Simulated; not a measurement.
Theory: DFT PBE, scalar-relativistic, plane waves, PAW. Settings: cutoff 420 eV, Γ-centred meshes spaced at most about 0.3 Å⁻¹, and about 0.25 Å⁻¹ or finer for metals (2π included), Gaussian smearing. No spin polarisation.

Temperature and zero-point effects are left out.

Two forms of Os3Au were relaxed alike.

A.

```
CELL_PARAMETERS angstrom
3.91461 0.00000 0.00000
0.00000 3.91461 0.00000
0.00000 0.00000 3.91461
ATOMIC_POSITIONS crystal
Os 0.00000 0.50000 0.50000
Os 0.50000 0.00000 0.50000
Os 0.50000 0.50000 0.00000
Au 0.00000 0.00000 0.00000
```

B.

```
CELL_PARAMETERS angstrom
2.76760 0.00000 0.00000
0.00000 3.89629 0.00000
0.00000 0.00000 5.61524
ATOMIC_POSITIONS crystal
Os 0.00000 0.00000 0.50000
Os 0.50000 0.50000 0.72875
Os 0.50000 0.50000 0.27125
Au 0.00000 0.00000 0.00000
```

Question: Which would you expect to be lower, and how large is the difference?

Answer: B is lower, by 220 meV/atom. A has the Cu3Au (L1_2) type, space group Pm-3m (No. 221), 15.0 Å³/atom and no gap on its mesh; B has Os and Au ordered on fcc sites, space group Pmmm (No. 47), 15.1 Å³/atom and no gap. Counting all near atoms (those within 1.25 times the shortest distance at each site), A and B both have Os 12, Au 12. Even the lower one lies +0.47 eV/atom against the reference forms of the elements (uncorrected), so neither is stable at this level. Both come from invented guesses. The lowest form computed isn't among them: it has Os and Au ordered on fcc sites, space group P4/mmm (No. 123), 15.1 Å³/atom and lies 64 meV/atom below the best shown.

Spin–orbit coupling, which can matter for Au and Os, is left out. Cells relaxed within their symmetry can be saddle points. Some structure types and database cells were kept out of the candidates from the start, so a known form may be missing.
